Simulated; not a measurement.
## Structure optimisation: palladium, diamond

Method: DFT, LDA (PW92), plane waves (420 eV) with PAW, scalar-relativistic. The PAW files were generated under PBE, with cores re-solved for the functional.

k-point mesh 10×10×10, Fermi-Dirac smearing 0.1 eV, no spin polarisation. Cell and atoms relax.

Starting structure:

```yaml
crystal:
  lattice:
    - [0.0, 2.7082278367, 2.7082278367]
    - [2.7082278367, 0.0, 2.7082278367]
    - [2.7082278367, 2.7082278367, 0.0]
  atoms:
    - { symbol: Pd, position: [0.125, 0.125, 0.125] }
    - { symbol: Pd, position: [0.875, 0.875, 0.875] }
hamiltonian:
  xc: lda
  pseudopotentials:
    kind: paw
    paw:
      Pd: "pseudopotentials/Pd.paw"
basis:
  ecutwfc: 420
  fft_grid_basis: typed
kpoints:
  mp_grid: { grid: [10, 10, 10], shift: [0, 0, 0] }
magnetization:
  spin_polarized: false
scf:
  occupations: { method: fermi_dirac, width: 0.1 }
relax:
  max_steps: 60
  f_tol: 0.01
  cell: {}
output:
  write_density: true
  write_potential: true
  elf: true
  volumetric_format: npy
```

Problem. The pressure at the start is 14.3 GPa. By how much does the volume change?

Solution. From 19.86 to 22.17 Å³ per atom, 11.6 %. The final cell has a = 5.618 Å.

Problem. How much energy does the relaxation gain?

Solution. 92.0 meV per atom.

Path of the relaxation (the plane waves are chosen anew near the end, which can shift the energy a little):

```json
{"step": "0", "E − E(final) (meV/atom)": "91.97", "V (Å³/atom)": "19.863", "P (GPa)": "14.27", "max force (eV/Å)": "0.000"}
{"step": "1", "E − E(final) (meV/atom)": "0.63", "V (Å³/atom)": "22.186", "P (GPa)": "-0.10", "max force (eV/Å)": "0.000"}
{"step": "2", "E − E(final) (meV/atom)": "0.62", "V (Å³/atom)": "22.168", "P (GPa)": "-0.02", "max force (eV/Å)": "0.000"}
{"step": "3", "E − E(final) (meV/atom)": "0.00", "V (Å³/atom)": "22.168", "P (GPa)": "0.04", "max force (eV/Å)": "0.000"}
```

The run behind this (2 atoms in its input) needed 4 s (wall time) on 2 threads (processor not recorded). The program was a development build.
